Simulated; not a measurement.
An input:

```yaml
crystal:
  lattice:
    - [3.9398876564, 0.0, 0.0]
    - [-1.9699438282, 3.4120427985, 0.0]
    - [0.0, 0.0, 2.370276812]
  atoms:
    - { symbol: Ni, position: [0.0, 1.0, 1.0] }
    - { symbol: Ni, position: [0.3333333333, 0.6666666667, 0.5] }
    - { symbol: Ni, position: [0.6666666667, 0.3333333333, 0.5] }
hamiltonian:
  xc: pbe
  pseudopotentials:
    kind: paw
    paw:
      Ni: "pseudopotentials/Ni.paw"
basis:
  ecutwfc: 420
  fft_grid_basis: typed
kpoints:
  mp_grid: { grid: [12, 12, 17], shift: [0, 0, 0] }
magnetization:
  spin_polarized: false
scf:
  occupations: { method: fermi_dirac, width: 0.1 }
output:
  stress: true
```

Terminal output

```
Engine: dft, x86_64-unknown-linux-gnu
Pseudopotentials: kind: paw
Pseudopotential: Ni, paw, valence charge 18, recommended cutoff 420 eV (normal) 
Functional definition: PBE
  parameter kappa = 0.804
  parameter beta = 0.06672455060314922
  exchange = pbe_x(kappa = kappa, mu = beta*pi^2/3)
  correlation = pbe_c(beta = beta)
Crystal: 3 atoms, lattice volume = 31.864 Å³
Basis set: ecut = 420 eV, 619 PW (Γ)
Bands: 33, of which v1, the nominal top of the filled ones, is band 27 counted from 1 (26 counted from 0)
Symmetry: 24 space group operations
Space group: P6/mmm (ITA 191), of the structure as read, at distance tolerance 3.2e-5 Å
k-points: 171 of 2448
Non-local potential: Ni, projectors of the file, l = 0: 3, l = 1: 2, l = 2: 3, l = 3: 1
PAW form: soft (Blöchl's): semilocal exchange-correlation on the pseudo side does not see the compensation charge
PAW one-centre angular grid: Ni, 590 points (default); XC on 64 Gauss nodes
Initial density: superposition of atomic densities (neutral atoms: chi_scale 0, normalization atom), corrected by the library's trained network
Initial wavefunctions: pseudopotential atomic-orbital guess
Functional: x = pbe(κ = 0.804, μ = 0.2195149727645171), c = pbe(β = 0.06672455060314922)
SCF iter   1: F=—  HF=-17518.771676 eV  |F-HF|=—  |Δ(HF+E_count)|=         —  Δρ=1.21e-2  dr2=2.21e-2  ethr=1.77e-3  ⟨swp⟩=4.9  Hψ=18308  notcnv=0  defer=46
SCF iter   2: F=—  HF=-17518.769818 eV  |F-HF|=—  |Δ(HF+E_count)|=   1.86e-3  Δρ=6.61e-3  dr2=1.13e-2  ethr=4.09e-5  ⟨swp⟩=1.9  Hψ=7443  notcnv=0  defer=46
SCF iter   3: F=—  HF=-17518.769557 eV  |F-HF|=—  |Δ(HF+E_count)|=   2.61e-4  Δρ=1.62e-3  dr2=7.30e-4  ethr=2.10e-5  ⟨swp⟩=1.0  Hψ=5587  notcnv=0  defer=46
SCF iter   4: F=—  HF=-17518.769544 eV  |F-HF|=—  |Δ(HF+E_count)|=   1.29e-5  Δρ=4.26e-4  dr2=3.56e-5  ethr=1.35e-6  ⟨swp⟩=1.2  Hψ=5635  notcnv=0  defer=46
SCF iter   5: F=—  HF=-17518.769545 eV  |F-HF|=—  |Δ(HF+E_count)|=   1.57e-6  Δρ=7.78e-5  dr2=3.63e-7  ethr=6.59e-8  ⟨swp⟩=1.5  Hψ=6034  notcnv=0  defer=46
SCF iter   6: F=-17518.769546 eV  HF=-17518.769546 eV  |F-HF|=1.02e-8  |Δ(HF+E_count)|=   5.92e-7  Δρ=1.08e-5  dr2=1.22e-8  ethr=1.85e-10  ⟨swp⟩=5.4  Hψ=23597  notcnv=0
SCF 1 converged in 6 iterations: F = -17518.769546 eV  dr2 = 1.22e-8
SCF converged after 6 iterations
Free energy (F): -17518.769546 eV
Harris-Foulkes:  -17518.769546 eV  (|F-HF|=1.02e-8)
Internal energy: -17518.519561 eV  (E = F + TS)
E sigma→0 (E₀):  -17518.644553 eV
Entropy (-TS):   -0.249985 eV (-83.328 meV/atom)
Fermi energy:    18.585859 eV
--- Per-component energies (eV) ---
  E_band       = -823.083544
  E_kinetic    = 849.388030
  E_local      = -10225.710171  (includes V_loc(G=0)·N_el)
  E_nonlocal   = 1908.471006
  E_hartree    = 4275.551379
  E_xc         = -255.111167
  E_vxc        = -329.021129  (∫ρ·V_xc dr)
  E_paw        = -4890.046142  (= ΣΔE_a)
  E_vpaw       = -1577.316386  (= ΣTr[D̂ρ^β])
  E_aug_tail   = 0.001378  (compensation charges beyond the density's cutoff)
  E_ewald      = -9181.063875
  E_smearing   = -0.249985  (= −TS)
  E_closure    = -0.000000  (closes the sum)
  Σ components = -17518.769546   (vs F -17518.769546, Δ=0.00e0)
--- Stress (GPa, compression-positive) ---
        8.752871      -0.000000      -0.000000
       -0.000000       8.752871      -0.000000
       -0.000000      -0.000000       8.369427
  P = ⅓ Tr σ = 8.6251 GPa (86.251 kbar)
```

Cost: the PBE equation of state behind this (3 atoms in its input) took 10 s of wall time on one thread (processor not recorded). The program was a development build.
